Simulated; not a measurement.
The elements of this relaxed trial crystal are hidden behind letters.

```
lattice vectors (Å)
   3.7084    0.0000    0.0000
  -1.8542    3.2115    0.0000
   0.0000    0.0000   16.4827
fractional positions
X 0.3333 0.6667 0.6709
X 0.3333 0.6667 0.3291
X 0.6667 0.3333 0.7476
X 0.6667 0.3333 0.2524
X 0.6667 0.3333 0.4055
X 0.6667 0.3333 0.5945
Z 0.3333 0.6667 0.8461
Z 0.3333 0.6667 0.1539
Z 0.3333 0.6667 0.5000
Z 0.6667 0.3333 0.0000
```

These are results of an electronic-structure code, DFT PBE, scalar-relativistic, plane waves, PAW, not measurements. Plane waves to 420 eV, a 12×12×4 mesh through Γ for the 10-atom cell and 0.10 eV Gaussian smearing; no spin polarisation.

```
Space group                                 : P-6m2 (No. 187)
Conventional cell                           : a = 3.708 Å, c = 16.483 Å
Volume per atom                             : 19.63 Å³
Density                                     : 7.24 g/cm³
Formation energy                            : +0.23 eV/atom
Gap on the 12×12×4 mesh of the 10-atom cell : 0 eV (a metal)
```

Energies are uncorrected and count from the elements' standard states at the same level.

Problem. X is a d-block element of period 4 and Z is a p-block element of period 5. Which elements are they?

Solution. X = Cu, Z = Sn, so the formula is Cu3Sn2. Density times volume gives a mean mass of 7.24 × 19.63/1.6605 = 85.6 u per atom, and this set has 85.6 u. Among the elements that the hints allow, noble gases aside, only these give it. Cu on its first site is surrounded by 6 Cu at 2.48–2.49 Å and 2 Sn at 2.82–2.89 Å; Cu on its second site is surrounded by 4 Cu at 2.49–2.52 Å, 3 Sn at 2.69 Å, 6 Cu at 3.71 Å and 1 Sn at 4.16 Å; Sn on a site of symmetry 3m is surrounded by 3 Cu at 2.69 Å, 1 Cu at 2.89 Å and 3 Sn at 3.32 Å; 3 more sites not described.

A structure relaxed within its symmetry needn't be a true minimum. Another cell of Cu3Sn2 relaxed alike, in I4/mmm, lies 141 meV/atom lower, so this cell isn't the stable form at this level.

Wall time of the runs, where recorded: PBE single point (10 atoms), 20 s; PBE cell relaxation (4 runs, 5 to 10 atoms), 3.9 to 50 min each. They ran on one thread of Intel Xeon at 2.5 GHz (Skylake/Cascade Lake). Launch command: `dft run input.yaml --threads 1 --pin off --max-ram 2560MiB --backend cpu --events-out ev --progress --plain --runs-dir out`. This isn't a like-for-like benchmark. The hosts were shared, so the times are rough. The program was a development build.
